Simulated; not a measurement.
All numbers below come from an electronic-structure code, DFT PBE, scalar-relativistic, plane waves, PAW. Settings: cutoff 420 eV, Γ-centred meshes spaced at most about 0.3 Å⁻¹, and about 0.25 Å⁻¹ or finer for metals (2π included), Gaussian smearing. No spin polarisation.

Each guess is relaxed in cell and atoms at zero pressure, on a coarse mesh first where it starts far from rest and then on a converged one. The steps can't lower the symmetry of the start, but it can rise. Energies are static (0 K, no zero-point motion).

Two unrelaxed guesses for ScB4:

Guess 1.

```
Sc B
1.0
     3.77617    0.00000    0.00000
     0.00000    3.77617    0.00000
     0.00000    0.00000    3.77617
Sc B
1 4
Direct
  0.00000 0.00000 0.00000
  0.25000 0.25000 0.25000
  0.75000 0.75000 0.25000
  0.25000 0.75000 0.75000
  0.75000 0.25000 0.75000
```

Guess 2.

```
Sc B
1.0
     4.17693    0.00000    0.00000
     0.00000    4.17693    0.00000
     0.00000    0.00000    1.73068
Sc B
1 4
Direct
  0.00000 0.00000 0.50000
  0.20704 0.50000 0.00000
  0.79296 0.50000 0.00000
  0.50000 0.20704 0.00000
  0.50000 0.79296 0.00000
```

Task: Where do they end, and which end is lower?

Result: Guess 2 ends lower, by 1.21 eV/atom. Guess 1: P-43m at 10.8 Å³/atom → P-43m at 12.0 Å³/atom; Guess 2: P4/mmm at 6.0 Å³/atom → P4/mmm at 10.0 Å³/atom. Counting B atoms around Sc (those within 1.25 times the shortest such distance or 1.15 times the sum of covalent radii), the end of guess 1 has Sc 4 and the end of guess 2 has Sc 16. The end of guess 1 holds B–B units of three or more atoms (shortest 1.72 Å); the end of guess 2 holds B–B nets (shortest 1.63 Å). End of guess 1. Conventional cell: a = 3.919 Å. Around Sc lie 4 B at 2.34 Å; B has 3 B at 1.72 Å and 1 Sc at 2.34 Å. End of guess 2. Conventional cell: a = 4.020 Å, c = 3.085 Å. Sc is surrounded by 16 B at 2.66 Å and 2 Sc at 3.08 Å; B is surrounded by 3 B at 1.63–1.69 Å, 1 B at 2.39 Å and 4 Sc at 2.66 Å.

Ends held by symmetry can be saddle points.
